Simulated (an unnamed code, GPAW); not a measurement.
## Geometry or basis: what sets the conductance of 4,4'-bipyridine between two Ir chains

How well does 4,4'-bipyridine between two Ir chains conduct once its atoms have relaxed, and how much do cheaper levels lose?

Method: unnamed-code plane waves; relaxation of the junction with the lead ends held; PAW set soft_1, in the first sound run; inputs show where later runs differ, in GPAW 26.7.0 and the unnamed code.

## Step 1: Set-up

The cell holds 36 atoms: 16 Ir, 2 N, 8 H and 10 C. Cell: a = 10.335 Å, b = 9.000 Å, c = 45.728 Å, α = 90.0°, β = 90.0°, γ = 90.0°. Regions: left lead, 8 atoms (8 Ir); channel, 20 atoms (2 N, 8 H and 10 C); right lead, 8 atoms (8 Ir). Vacuum lies along a and b. The structure is stacked along c, and the current runs across the ab planes.

## Step 2: Relaxation

Transmission follows bond lengths closely, so the atoms between the held lead ends are relaxed first, from a slightly shaken start that lets symmetry break.

Contents of input.yaml:

```yaml
crystal:
  lattice:
    - [10.3351028961, 0.0, 0.0]
    - [0.0, 9.0, 0.0]
    - [0.0, 0.0, 45.7280610438]
  atoms:
    - { symbol: Ir, position: [0.5, 0.5, 0.0251486718] }
    - { symbol: Ir, position: [0.5, 0.5, 0.0754460154] }
    - { symbol: Ir, position: [0.5, 0.5, 0.1257433591] }
    - { symbol: Ir, position: [0.5, 0.5, 0.1760407027] }
    - { symbol: Ir, position: [0.5, 0.5, 0.2263380463] }
    - { symbol: Ir, position: [0.5, 0.5, 0.27663539] }
    - { symbol: Ir, position: [0.4967785346, 0.4990402133, 0.3267601042] }
    - { symbol: Ir, position: [0.4993125831, 0.503729339, 0.3773174041] }
    - { symbol: "N", position: [0.5010416452, 0.5000210394, 0.4216895989] }
    - { symbol: H, position: [0.677397918, 0.6073247623, 0.4248995286] }
    - { symbol: H, position: [0.3215100898, 0.391027741, 0.4258889381] }
    - { symbol: C, position: [0.5964329788, 0.5556303717, 0.4369202265] }
    - { symbol: C, position: [0.4021867262, 0.4420833813, 0.4372853048] }
    - { symbol: C, position: [0.6026494348, 0.5613150487, 0.4678170191] }
    - { symbol: C, position: [0.3938584489, 0.4383796849, 0.4682194057] }
    - { symbol: H, position: [0.6826961137, 0.6086539832, 0.479424136] }
    - { symbol: H, position: [0.3175130314, 0.3919705021, 0.4792160047] }
    - { symbol: C, position: [0.503329514, 0.4985761477, 0.4838531952] }
    - { symbol: C, position: [0.4993684765, 0.5028668564, 0.5155796781] }
    - { symbol: H, position: [0.6841913704, 0.3946610512, 0.5206503627] }
    - { symbol: H, position: [0.3091959108, 0.6130512459, 0.5215888717] }
    - { symbol: C, position: [0.60054696, 0.4363274863, 0.5315184792] }
    - { symbol: C, position: [0.3970436263, 0.5646108011, 0.5325514851] }
    - { symbol: C, position: [0.5948593843, 0.4465567387, 0.5617201331] }
    - { symbol: C, position: [0.4020564584, 0.5580702396, 0.5619798197] }
    - { symbol: H, position: [0.6736202577, 0.4020921401, 0.5751657641] }
    - { symbol: H, position: [0.327080736, 0.6026750597, 0.5755706853] }
    - { symbol: "N", position: [0.4986301527, 0.5014331462, 0.5783726394] }
    - { symbol: Ir, position: [0.4977146805, 0.4997302153, 0.6230518562] }
    - { symbol: Ir, position: [0.5031716997, 0.5033890489, 0.6727487994] }
    - { symbol: Ir, position: [0.5, 0.5, 0.72336461] }
    - { symbol: Ir, position: [0.5, 0.5, 0.7736619537] }
    - { symbol: Ir, position: [0.5, 0.5, 0.8239592973] }
    - { symbol: Ir, position: [0.5, 0.5, 0.8742566409] }
    - { symbol: Ir, position: [0.5, 0.5, 0.9245539846] }
    - { symbol: Ir, position: [0.5, 0.5, 0.9748513282] }
kpoints:
  mp_grid: { grid: [1, 1, 2] }
hamiltonian:
  xc: pbe
  pseudopotentials: { kind: paw, paw: { folder: soft_1 } }
scf:
  occupations: { method: fermi_dirac, width: 0.1 }
relax:
  f_tol: 0.03
  max_steps: 80
  constraints: [{ sites: [0, 1, 2, 3, 4, 5, 30, 31, 32, 33, 34, 35] }]
```

Started as:

```console
$ dft run input.yaml --threads 4 --pin off --max-ram 8192MiB --backend cpu --events-out ev --progress --plain --runs-dir out
```

Numbers of over 12 decimals in the logs are rounded to 6 here.

Log:

```text
Engine: dft, aarch64-unknown-linux-gnu
Pseudopotentials: kind: paw
Pseudopotential: Ir, paw, valence charge 17, recommended cutoff 420 eV (normal), soft_1/Ir.paw
Pseudopotential: N, paw, valence charge 5, recommended cutoff 420 eV (normal), soft_1/N.paw
Pseudopotential: H, paw, valence charge 1, recommended cutoff 420 eV (normal), soft_1/H.paw
Pseudopotential: C, paw, valence charge 4, recommended cutoff 420 eV (normal), soft_1/C.paw
Functional definition: PBE
  parameter kappa = 0.804
  parameter beta = 0.066725
  exchange = pbe_x(kappa = kappa, mu = beta*pi^2/3)
  correlation = pbe_c(beta = beta)
Crystal: 36 atoms, lattice volume = 4253.438 Å³
Basis set: ecut = 420 eV, 83061 PW (Γ), exchange–correlation on 144×128×640 points (8 copies of the dense FFT grid, shifted against one another)
Bands: 201, of which v1, the nominal top of the filled ones, is band 165 counted from 1 (164 counted from 0)
Symmetry: 1 space group operations
Space group: P1 (ITA 1), of the structure as read, at distance tolerance 1.6e-4 Å
k-points: 2
Non-local potential: Ir, projectors of the file, l = 0: 3, l = 1: 2, l = 2: 2, l = 3: 1
Non-local potential: N, projectors of the file, l = 0: 2, l = 1: 2, l = 2: 1
Non-local potential: H, projectors of the file, l = 0: 2, l = 1: 1
Non-local potential: C, projectors of the file, l = 0: 2, l = 1: 2, l = 2: 1
PAW form: soft (Blöchl's): semilocal exchange-correlation on the pseudo side does not see the compensation charge
PAW one-centre angular grid: Ir, 590 points (default); XC on 64 Gauss nodes
PAW one-centre angular grid: N, 110 points (default); XC on 64 Gauss nodes
PAW one-centre angular grid: H, 110 points (default); XC on 64 Gauss nodes
PAW one-centre angular grid: C, 110 points (default); XC on 64 Gauss nodes
Initial density: superposition of atomic densities (neutral atoms: chi_scale 0, normalization atom)
Initial wavefunctions: pseudopotential atomic-orbital guess
Functional: x = pbe(κ = 0.804, μ = 0.219515), c = pbe(β = 0.066725)
SCF iter   1: F=—  HF=-194345.258277 eV  |F-HF|=—  |Δ(HF+E_count)|=         —  Δρ=3.14e-2  dr2=3.94e1  ethr=3.10e-3  ⟨swp⟩=6.5  Hψ=1563  notcnv=0  defer=7
preconditioner: auto → LDOS  [metal: Δε(μ)=0.077 eV  Ē_g=5.673 eV  σ=0.100 eV  W_gap=0.19  n_scr=404 (ndim 8)  ℏωp=7.8 eV  f_vac=0.754  D(μ)=49.71/eV (n_scr^D=216)  β→1.0]
SCF iter   2: F=—  HF=-194333.347340 eV  |F-HF|=—  |Δ(HF+E_count)|=    1.19e1  Δρ=1.51e-2  dr2=9.20e0  ethr=3.10e-3  ⟨swp⟩=6.5  Hψ=1273  notcnv=0  defer=9
SCF iter   3: F=—  HF=-194331.708341 eV  |F-HF|=—  |Δ(HF+E_count)|=    1.64e0  Δρ=4.98e-3  dr2=1.57e0  ethr=2.79e-3  ⟨swp⟩=4.0  Hψ=761  notcnv=0  defer=12
SCF iter   4: F=—  HF=-194331.460199 eV  |F-HF|=—  |Δ(HF+E_count)|=   2.48e-1  Δρ=1.37e-3  dr2=1.47e-1  ethr=4.76e-4  ⟨swp⟩=2.0  Hψ=646  notcnv=0  defer=12
SCF iter   5: F=—  HF=-194331.445331 eV  |F-HF|=—  |Δ(HF+E_count)|=   1.49e-2  Δρ=6.68e-4  dr2=3.76e-2  ethr=4.47e-5  ⟨swp⟩=2.0  Hψ=705  notcnv=0  defer=12
SCF iter   6: F=—  HF=-194331.443651 eV  |F-HF|=—  |Δ(HF+E_count)|=   1.68e-3  Δρ=2.94e-4  dr2=5.64e-3  ethr=1.14e-5  ⟨swp⟩=2.0  Hψ=604  notcnv=0  defer=12
SCF iter   7: F=—  HF=-194331.443405 eV  |F-HF|=—  |Δ(HF+E_count)|=   2.46e-4  Δρ=1.30e-4  dr2=1.69e-3  ethr=1.71e-6  ⟨swp⟩=2.0  Hψ=539  notcnv=0  defer=12
SCF iter   8: F=—  HF=-194331.443516 eV  |F-HF|=—  |Δ(HF+E_count)|=   1.11e-4  Δρ=6.67e-5  dr2=4.77e-4  ethr=5.13e-7  ⟨swp⟩=1.5  Hψ=394  notcnv=0  defer=12
SCF iter   9: F=—  HF=-194331.443531 eV  |F-HF|=—  |Δ(HF+E_count)|=   1.48e-5  Δρ=3.75e-5  dr2=1.28e-4  ethr=1.45e-7  ⟨swp⟩=2.0  Hψ=446  notcnv=0  defer=12
SCF iter  10: F=—  HF=-194331.443521 eV  |F-HF|=—  |Δ(HF+E_count)|=   9.12e-6  Δρ=2.05e-5  dr2=4.01e-5  ethr=3.87e-8  ⟨swp⟩=2.0  Hψ=474  notcnv=0  defer=12
SCF iter  11: F=-194331.443526 eV  HF=-194331.443525 eV  |F-HF|=1.60e-7  |Δ(HF+E_count)|=   4.01e-6  Δρ=7.51e-6  dr2=4.02e-6  ethr=6.82e-9  ⟨swp⟩=4.0  Hψ=1168  notcnv=0
SCF 1 converged in 11 iterations: F = -194331.443526 eV  dr2 = 4.02e-6
  greatest PAW one-centre occupation: 1.000 electrons in one spin orbital (limit 2), on the Ir atom at site 29 (counted from 0), in its partial waves of l = 0
relax step   1: F+E_penalty+E_count = -194331.44352564 eV  Δ(F+E_penalty+E_count) = +0.000e0 eV  max|allowed force component| = 3.865e0 eV/Å  Δτ_max = 0.0000 Å  (11 SCF iters, dr2 threshold 2.25e-5 eV, accepted)
Initial density: handed on by an earlier stage of this run
Initial wavefunctions: those handed on with the density
iter 1 solved again at ethr=5.61e-4 eV; its pass at ethr=3.10e-3 eV (dr2=1.85e0 eV) is discarded
SCF iter   1: F=—  HF=-194332.193179 eV  |F-HF|=—  |Δ(HF+E_count)|=         —  Δρ=4.25e-3  dr2=1.70e0  ethr=5.61e-4  ⟨swp⟩=1.0  Hψ=1544  notcnv=0  defer=5
preconditioner: auto → LDOS  [metal: Δε(μ)=0.010 eV  Ē_g=5.533 eV  σ=0.100 eV  W_gap=0.03  n_scr=404 (ndim 8)  ℏωp=8.0 eV  f_vac=0.775  D(μ)=58.53/eV (n_scr^D=306)  β→1.0]
SCF iter   2: F=—  HF=-194332.143618 eV  |F-HF|=—  |Δ(HF+E_count)|=   4.96e-2  Δρ=1.98e-3  dr2=2.62e-1  ethr=5.15e-4  ⟨swp⟩=3.0  Hψ=636  notcnv=0  defer=5
SCF iter   3: F=—  HF=-194332.097402 eV  |F-HF|=—  |Δ(HF+E_count)|=   4.62e-2  Δρ=9.57e-4  dr2=8.47e-2  ethr=7.95e-5  ⟨swp⟩=3.0  Hψ=754  notcnv=0  defer=6
SCF iter   4: F=—  HF=-194332.086650 eV  |F-HF|=—  |Δ(HF+E_count)|=   1.08e-2  Δρ=3.52e-4  dr2=1.15e-2  ethr=2.57e-5  ⟨swp⟩=2.0  Hψ=509  notcnv=0  defer=8
SCF iter   5: F=—  HF=-194332.085329 eV  |F-HF|=—  |Δ(HF+E_count)|=   1.32e-3  Δρ=1.45e-4  dr2=2.52e-3  ethr=3.50e-6  ⟨swp⟩=2.0  Hψ=463  notcnv=0  defer=8
SCF iter   6: F=—  HF=-194332.085278 eV  |F-HF|=—  |Δ(HF+E_count)|=   5.12e-5  Δρ=8.05e-5  dr2=7.40e-4  ethr=7.64e-7  ⟨swp⟩=2.0  Hψ=451  notcnv=0  defer=8
SCF iter   7: F=—  HF=-194332.085254 eV  |F-HF|=—  |Δ(HF+E_count)|=   2.41e-5  Δρ=3.62e-5  dr2=1.17e-4  ethr=2.24e-7  ⟨swp⟩=2.0  Hψ=438  notcnv=0  defer=8
SCF iter   8: F=-194332.085244 eV  HF=-194332.085253 eV  |F-HF|=8.88e-6  |Δ(HF+E_count)|=   3.37e-7  Δρ=1.54e-5  dr2=1.78e-5  ethr=3.03e-8  ⟨swp⟩=3.0  Hψ=1260  notcnv=0
SCF 2 converged in 8 iterations: F = -194332.085244 eV  dr2 = 1.78e-5
relax step   2: F+E_penalty+E_count = -194332.08524449 eV  Δ(F+E_penalty+E_count) = -6.417e-1 eV  max|allowed force component| = 1.356e0 eV/Å  Δτ_max = 0.1210 Å  (8 SCF iters, dr2 threshold 1.00e-4 eV, accepted)
iter 1 solved again at ethr=3.06e-4 eV; its pass at ethr=3.10e-3 eV (dr2=1.01e0 eV) is discarded
SCF iter   1: F=—  HF=-194332.653515 eV  |F-HF|=—  |Δ(HF+E_count)|=         —  Δρ=6.85e-3  dr2=1.02e0  ethr=3.06e-4  ⟨swp⟩=1.0  Hψ=1759  notcnv=0  defer=14
[...]
relax step  11: F+E_penalty+E_count = -194333.17965762 eV  Δ(F+E_penalty+E_count) = -1.115e-2 eV  max|allowed force component| = 1.082e-1 eV/Å  Δτ_max = 0.1125 Å  (8 SCF iters, dr2 threshold 1.32e-5 eV, accepted)
relax step  12: F+E_penalty+E_count = -194333.18745274 eV  Δ(F+E_penalty+E_count) = -7.795e-3 eV  max|allowed force component| = 7.981e-2 eV/Å  Δτ_max = 0.1597 Å  (8 SCF iters, dr2 threshold 5.23e-6 eV, accepted)
relax step  13: F+E_penalty+E_count = -194333.19078343 eV  Δ(F+E_penalty+E_count) = -3.331e-3 eV  max|allowed force component| = 6.832e-2 eV/Å  Δτ_max = 0.1266 Å  (8 SCF iters, dr2 threshold 2.84e-6 eV, accepted)
relax step  14: F+E_penalty+E_count = -194333.19227758 eV  Δ(F+E_penalty+E_count) = -1.494e-3 eV  max|allowed force component| = 4.920e-2 eV/Å  Δτ_max = 0.0553 Å  (7 SCF iters, dr2 threshold 2.54e-6 eV, accepted)
relax step  15: F+E_penalty+E_count = -194333.19346377 eV  Δ(F+E_penalty+E_count) = -1.186e-3 eV  max|allowed force component| = 4.300e-2 eV/Å  Δτ_max = 0.0315 Å  (8 SCF iters, dr2 threshold 1.26e-6 eV, accepted)
relax step  16: F+E_penalty+E_count = -194333.19457000 eV  Δ(F+E_penalty+E_count) = -1.106e-3 eV  max|allowed force component| = 5.419e-2 eV/Å  Δτ_max = 0.0480 Å  (8 SCF iters, dr2 threshold 9.59e-7 eV, accepted)
relax step  17: F+E_penalty+E_count = -194333.19514599 eV  Δ(F+E_penalty+E_count) = -5.760e-4 eV  max|allowed force component| = 4.441e-2 eV/Å  Δτ_max = 0.0484 Å  (8 SCF iters, dr2 threshold 2.24e-6 eV, accepted)
relax step  18: F+E_penalty+E_count = -194333.19537008 eV  Δ(F+E_penalty+E_count) = -2.241e-4 eV  max|allowed force component| = 2.664e-2 eV/Å  Δτ_max = 0.0400 Å  (8 SCF iters, dr2 threshold 1.32e-6 eV, accepted)
iter 1 solved again at ethr=1.17e-10 eV; its pass at ethr=3.10e-3 eV (dr2=3.85e-7 eV) is discarded
SCF iter   1: F=—  HF=-194333.195340 eV  |F-HF|=—  |Δ(HF+E_count)|=         —  Δρ=2.54e-6  dr2=3.85e-7  ethr=1.17e-10  ⟨swp⟩=1.0  Hψ=1117  notcnv=0  defer=9
SCF iter   2: F=—  HF=-194333.195370 eV  |F-HF|=—  |Δ(HF+E_count)|=   3.06e-5  Δρ=1.74e-6  dr2=1.88e-7  ethr=1.17e-10  ⟨swp⟩=2.0  Hψ=685  notcnv=0  defer=9
SCF iter   3: F=-194333.195370 eV  HF=-194333.195370 eV  |F-HF|=4.72e-8  |Δ(HF+E_count)|=  8.73e-11  Δρ=1.19e-6  dr2=7.31e-8  ethr=3.03e-11  ⟨swp⟩=4.0  Hψ=1273  notcnv=0
SCF 19 converged in 3 iterations: F = -194333.195370 eV  dr2 = 7.31e-8
relax step  19: F+E_penalty+E_count = -194333.19537028 eV  Δ(F+E_penalty+E_count) = -1.943e-7 eV  max|allowed force component| = 2.666e-2 eV/Å  Δτ_max = 0.0000 Å  (3 SCF iters, accepted)
SCF converged after 3 iterations
Free energy (F): -194333.195370 eV
Harris-Foulkes:  -194333.195370 eV  (|F-HF|=4.72e-8)
Internal energy: -194331.525727 eV  (E = F + TS)
E sigma→0 (E₀):  -194332.360549 eV
Entropy (-TS):   -1.669643 eV (-46.379 meV/atom)
Fermi energy:    -3.248371 eV
--- Per-component energies (eV) ---
  E_band       = -9460.933094
  E_kinetic    = 9838.642628
  E_local      = -99297.461292  (includes V_loc(G=0)·N_el)
  E_nonlocal   = 3392.837021
  E_hartree    = 43033.243035
  E_xc         = -4267.632900
  E_vxc        = -4820.011358  (∫ρ·V_xc dr)
  E_paw        = -149520.146706  (= ΣΔE_a)
  E_vpaw       = -4641.424850  (= ΣTr[D̂ρ^β])
  E_aug_tail   = -0.000980  (compensation charges beyond the density's cutoff)
  E_ewald      = 2488.993465
  E_smearing   = -1.669643  (= −TS)
  E_closure    = 0.000000  (closes the sum)
  Σ components = -194333.195370   (vs F -194333.195370, Δ=0.00e0)
--- Forces (eV/Å), atoms counted from 1 ---
  atom   1  Ir    -0.03973723     0.00412686    -0.00981634
  atom   2  Ir    -0.01744615     0.00521513    -0.03227134
  atom   3  Ir     0.01088269    -0.00267488    -0.03798988
  atom   4  Ir     0.00548363     0.00106589     0.15844086
  atom   5  Ir    -0.33936217    -0.25597371     0.04437937
  atom   6  Ir     0.40170621     0.24373803     0.93846026
  atom   7  Ir    -0.01243522    -0.00651994    -0.01027360
  atom   8  Ir     0.02573902     0.01517718    -0.00698307
  atom   9  N     -0.02345563    -0.00914354     0.01889520
  atom  10  H     -0.01122007    -0.00103893    -0.00317293
  atom  11  H      0.01668212    -0.00028141    -0.00919967
  atom  12  C      0.02666416     0.00634596     0.01343801
  atom  13  C     -0.02329954    -0.00169700     0.00031506
  atom  14  C     -0.00424656     0.00191741    -0.01263675
  atom  15  C      0.00432962     0.00414196     0.00148870
  atom  16  H     -0.00574528     0.00093378     0.00353340
  atom  17  H      0.00770231     0.00081977     0.00354514
  atom  18  C      0.00409059    -0.00334724     0.00741523
  atom  19  C      0.00938931    -0.00150401    -0.02559380
  atom  20  H     -0.00598813     0.00165529    -0.00488087
  atom  21  H     -0.00027010     0.00169963    -0.00291226
  atom  22  C      0.00831192     0.00036028     0.01679303
  atom  23  C     -0.01025916    -0.00113928     0.01802161
  atom  24  C     -0.00006818    -0.00038938    -0.00053240
  atom  25  C      0.00940569     0.00061151     0.00479307
  atom  26  H     -0.00577571     0.00052134    -0.00269345
  atom  27  H      0.00580047     0.00062089     0.00093308
  atom  28  N     -0.01236509     0.00231232    -0.00738001
  atom  29  Ir     0.00124624    -0.00122458    -0.01546633
  atom  30  Ir    -0.00157913    -0.00178948    -0.00526869
  atom  31  Ir    -0.43925238     0.18348970    -0.92256725
  atom  32  Ir     0.37600746    -0.20189183    -0.04604419
  atom  33  Ir    -0.00571190     0.00060539    -0.15383827
  atom  34  Ir    -0.01024220    -0.00459524     0.03807738
  atom  35  Ir     0.01618796     0.00809777     0.02937672
  atom  36  Ir     0.03873375     0.00974776     0.01150138
  max |Σ_I F_I| component: 1.14e-4 eV/Å
--- Relaxed structure (19 steps of the walk, 19 accepted, 0 SCFs on fresh bases) ---
  F+E_penalty+E_count = -194333.19537028 eV   max|allowed force component| = 2.666e-2 eV/Å
  atoms:
    - { symbol: Ir, position: [0.5, 0.5, 0.025149] }
    - { symbol: Ir, position: [0.5, 0.5, 0.0754460154] }
    - { symbol: Ir, position: [0.5, 0.5, 0.125743] }
    - { symbol: Ir, position: [0.5, 0.5, 0.176041] }
    - { symbol: Ir, position: [0.5, 0.5, 0.226338] }
    - { symbol: Ir, position: [0.5, 0.5, 0.276635] }
    - { symbol: Ir, position: [0.425754, 0.439765, 0.323902] }
    - { symbol: Ir, position: [0.497841, 0.479581, 0.370596] }
    - { symbol: N, position: [0.491202, 0.469046, 0.419354] }
    - { symbol: H, position: [0.689834, 0.507825, 0.422249] }
    - { symbol: H, position: [0.294012, 0.429539, 0.424582] }
    - { symbol: C, position: [0.602435, 0.489412, 0.435120] }
    - { symbol: C, position: [0.384262, 0.446929, 0.436423] }
    - { symbol: C, position: [0.609858, 0.488735, 0.465596] }
    - { symbol: C, position: [0.384887, 0.445713, 0.466938] }
    - { symbol: H, position: [0.705086, 0.508127, 0.475102] }
    - { symbol: H, position: [0.292246, 0.425735, 0.477632] }
    - { symbol: C, position: [0.499560, 0.467159, 0.483671] }
    - { symbol: C, position: [0.503723, 0.467645, 0.516405] }
    - { symbol: H, position: [0.713770, 0.453639, 0.522437] }
    - { symbol: H, position: [0.295536, 0.481592, 0.524920] }
    - { symbol: C, position: [0.619771, 0.461524, 0.533134] }
    - { symbol: C, position: [0.392001, 0.474932, 0.534455] }
    - { symbol: C, position: [0.620295, 0.463103, 0.563654] }
    - { symbol: C, position: [0.399218, 0.476831, 0.564926] }
    - { symbol: H, position: [0.711514, 0.457645, 0.575556] }
    - { symbol: H, position: [0.310618, 0.483750, 0.577809] }
    - { symbol: N, position: [0.511810, 0.471230, 0.580701] }
    - { symbol: Ir, position: [0.503677, 0.480976, 0.629507] }
    - { symbol: Ir, position: [0.581116, 0.453524, 0.676109] }
    - { symbol: Ir, position: [0.5, 0.5, 0.72336461] }
    - { symbol: Ir, position: [0.5, 0.5, 0.7736619537] }
    - { symbol: Ir, position: [0.5, 0.5, 0.8239592973] }
    - { symbol: Ir, position: [0.5, 0.5, 0.874257] }
    - { symbol: Ir, position: [0.5, 0.5, 0.924554] }
    - { symbol: Ir, position: [0.5, 0.5, 0.974851] }
```

Run time: 12 min. Hardware: 4 threads of Arm Neoverse V1, shared host; peak memory 7.3 GiB; 46 min of CPU time.

The steps of the relaxation:

| step | energy less that of the first step (eV) | largest force component (eV/Å) |
| --- | --- | --- |
| 1 | 0.0000 | 3.8649 |
| 2 | -0.6417 | 1.3560 |
| 3 | -0.9819 | 0.7623 |
| 4 | -1.2338 | 0.8417 |
| 5 | -1.4381 | 0.6282 |
| 6 | -1.5845 | 0.4635 |
| 7 | -1.6544 | 0.3737 |
| 8 | -1.6912 | 0.2352 |
| 9 | -1.7084 | 0.2282 |
| 10 | -1.7250 | 0.1620 |
| 11 | -1.7361 | 0.1082 |
| 12 | -1.7439 | 0.0798 |
| 13 | -1.7473 | 0.0683 |
| 14 | -1.7488 | 0.0492 |
| 15 | -1.7499 | 0.0430 |
| 16 | -1.7510 | 0.0542 |
| 17 | -1.7516 | 0.0444 |
| 18 | -1.7518 | 0.0266 |
| 19 | -1.7518 | 0.0267 |

The atoms that moved most (Å):

| atom | dx | dy | dz | length |
| --- | --- | --- | --- | --- |
| H21 | -0.141 | -1.183 | 0.152 | 1.201 |
| H27 | -0.170 | -1.070 | 0.102 | 1.089 |
| H16 | 0.231 | -0.905 | -0.198 | 0.955 |
| Ir30 | 0.806 | -0.449 | 0.154 | 0.935 |
| Ir7 | -0.734 | -0.533 | -0.131 | 0.917 |
| H10 | 0.129 | -0.896 | -0.121 | 0.913 |
| C23 | -0.052 | -0.807 | 0.087 | 0.813 |
| C25 | -0.029 | -0.731 | 0.135 | 0.744 |

This step gave:

- free energy: -194333.1954 eV
- smearing term TS: 1.670 eV
- symmetry operations: 1

The relaxation lowered the energy of the cell by 1.75 eV.

(Continued in part 2 of 4.)

[Logs are printed without paths, hosts, clocks, repeated set-up lines and the standing remarks that a program may print on its own settings, such as how far it seeks lower states.]

[Hosts, paths, dates, database ids (printed as entryN), source tags and the programs' standing remarks are cut or masked in the printed files.]
